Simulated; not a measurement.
Crystal: YCu.

```xyz
2
Lattice="0.0000 2.8780 2.8780 2.8780 0.0000 2.8780 2.8780 2.8780 0.0000" Properties=species:S:1:pos:R:3 pbc="T T T"
Y     2.8780    2.8780    2.8780
Cu    0.0000    0.0000    0.0000
```

The cell was built by a generator and needn't be a form met in nature.

| Quantity | Value |
| --- | --- |
| Program | unnamed code |
| Task | relaxation of cell and atoms |
| Functional | PBEsol |
| Potentials or basis | built-in PAW |
| Cutoff | 420 eV (not typed: the program's choice for these potentials) |
| k mesh | 8 × 8 × 8 |
| Occupations | fermi-dirac, width 0.05 eV |
| Spin | no spin polarisation |

At the start: volume 23.84 Å³/atom.

Task: Where does the relaxation end?

Result: It ends after 5 steps and the volume is 22.73 Å³/atom (-4.6 %); space group Fm-3m (No. 225, to 0.05 Å).

The path:
| step | energy change (eV) | largest force (eV/Å) | volume (Å³) |
| --- | --- | --- | --- |
| 1 | 0.0000 | 0.0000 | 47.68 |
| 2 | -0.0124 | 0.0000 | 44.11 |
| 3 | -0.0209 | 0.0000 | 45.56 |
| 4 | -0.0210 | 0.0000 | 45.47 |
| 5 | -0.0207 | 0.0000 | 45.47 |

Final structure:
```
Y Cu
1.0
     0.00000    2.83281    2.83281
     2.83281    0.00000    2.83281
     2.83281    2.83281    0.00000
Y Cu
1 1
Direct
  0.50000 0.50000 0.50000
  0.00000 0.00000 0.00000
```

Caveat: the plane-wave basis is chosen anew once the cell has moved, so the energies of steps on either side of that aren't comparable; the PAW data sets come from PBE, with cores solved anew for the run's functional, which leaves a small shift of forces and pressure.

The PBEsol cell relaxation behind this (2 atoms in its input) took 3.6 s (wall time) on 2 threads of Intel Xeon Platinum 8488C (Sapphire Rapids), with a peak memory of 0.42 GiB. The command was `dft run input.yaml --threads 2 --pin off --max-ram 5632MiB --backend cpu --events-out ev --progress --plain --runs-dir out`. The host was shared, and the program was a development build.
